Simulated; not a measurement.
Sr$_{2}$LuRuO$_{6}$, a known structure type with other elements, at an estimated volume

```
Ru Lu Sr O
1.0
     0.00000    4.19011    4.19011
     4.19011    0.00000    4.19011
     4.19011    4.19011    0.00000
Ru Lu Sr O
1 1 2 6
Cartesian
  0.0000 0.0000 0.0000
  4.1901 4.1901 4.1901
  2.0951 2.0951 2.0951
  6.2852 6.2852 6.2852
  1.9901 4.1901 4.1901
  6.3901 4.1901 4.1901
  4.1901 1.9901 4.1901
  4.1901 6.3901 4.1901
  4.1901 4.1901 1.9901
  4.1901 4.1901 6.3901
```

Single point with PBE, collinear spin. Cutoff 420 eV, PAW datasets, 5×5×5 Γ-centred k mesh, fermi-dirac filling (width 0.0293 eV).

Magnetic state (reached from a saved solution, and it need not be the lowest): Ru1 up.

(1) Metal or insulator? Give the gap.

(2) What does the stress say?

(3) Is it stable against the elements?

(4) How large are the moments?

(5) What is the character of the valence top and the conduction bottom?

Origin: a known structure type with other elements, at an estimated volume, so it need not be a known compound. Caveats: an odd or shifted mesh can miss the band edges, so this level's true gap may be smaller.

Answers

(1) The gap on the k mesh is 0.23 eV; the mesh may miss the band edges, so the true gap of this level can be smaller.

(2) The pressure is -7.7 GPa (compression positive), so with the atoms held at these fractions the cell would first shrink.

(3) -2.39 eV an atom against the elements' usual phases (free molecules for gases, crystals otherwise, with no correction for O₂ or N₂), so it is bound against them; other compounds may still compete. Relaxing would lower it.

(4) Ru1 +1.99 μB of spin moment in Bader basins; net size 2.99 μB a cell.

(5) Within 0.7 eV of the edges, the states project mainly on O p (53 %) and Ru d (40 %) below the gap and on Ru d (61 %) and O p (28 %) above it.

Timing: the run behind this (10 atoms in its input) took 64 s of wall time on 2 threads (processor not recorded). The program was a development build.
